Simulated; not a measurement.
## Stability checks on a candidate for ZrTi5N6

It was reached by relaxing an invented guess, and it needn't be the stable form of this composition.

Level of theory: DFT PBE, scalar-relativistic, plane waves, PAW. Settings of the last relaxation (12-atom cell): 420 eV, 12×12×4 k points, Gaussian smearing of 0.10 eV, no spin polarisation.

Space group P4/mmm (No. 123). a = 3.060 Å, b = 3.060 Å, c = 12.937 Å, α = 90.00°, β = 90.00°, γ = 90.00°
| atom | site | symmetry | x | y | z |
| --- | --- | --- | --- | --- | --- |
| Zr | 1d | 4/mmm | 0.5000 | 0.5000 | 0.5000 |
| Ti | 2g | 4mm | 0.0000 | 0.0000 | 0.6780 |
| Ti | 2h | 4mm | 0.5000 | 0.5000 | 0.1637 |
| Ti | 1a | 4/mmm | 0.0000 | 0.0000 | 0.0000 |
| N | 2g | 4mm | 0.0000 | 0.0000 | 0.8378 |
| N | 2h | 4mm | 0.5000 | 0.5000 | 0.6739 |
| N | 1b | 4/mmm | 0.0000 | 0.0000 | 0.5000 |
| N | 1c | 4/mmm | 0.5000 | 0.5000 | 0.0000 |

Formation energies are uncorrected and refer to the elements' standard structures at the same level (N₂ as a molecule).

Task: These tests were run: energy against the elements; random kick, then relaxation without symmetry; phonons on a 2×2×1 q mesh; elastic tensor. What do they show?

Result:

```csv
test,result
energy against the elements,−1.68 eV/atom
"random kick, then relaxation without symmetry",returns
phonons on a 2×2×1 q mesh,no imaginary mode on the mesh
elastic tensor,least eigenvalue 150 GPa
```

It fails none of these tests. Other phases of the system weren't compared here, so this isn't yet thermodynamic stability.

The kick test ran on a coarse mesh. The run for the phonons used a 12×12×4 k mesh and Fermi–Dirac smearing of 0.15 eV. The run for the elastic tensor used a 12×12×4 k mesh and Fermi–Dirac smearing of 0.15 eV.

Wall-clock times, where recorded: PBE single point (3 runs, 12 atoms), 2.5 to 13 s each; PBE cell relaxation (12 atoms), 24 s; PBE elastic-constant run (12 atoms), 14 min; PBE phonon run, 44 min. They ran on 4 threads of Arm Neoverse V1. Launch command: `dft run input.yaml --threads 4 --pin off --max-ram 8192MiB --backend cpu --events-out ev --progress --plain --runs-dir out`. Each time covers all that its run computed. The hosts were shared, and the program was a development build.
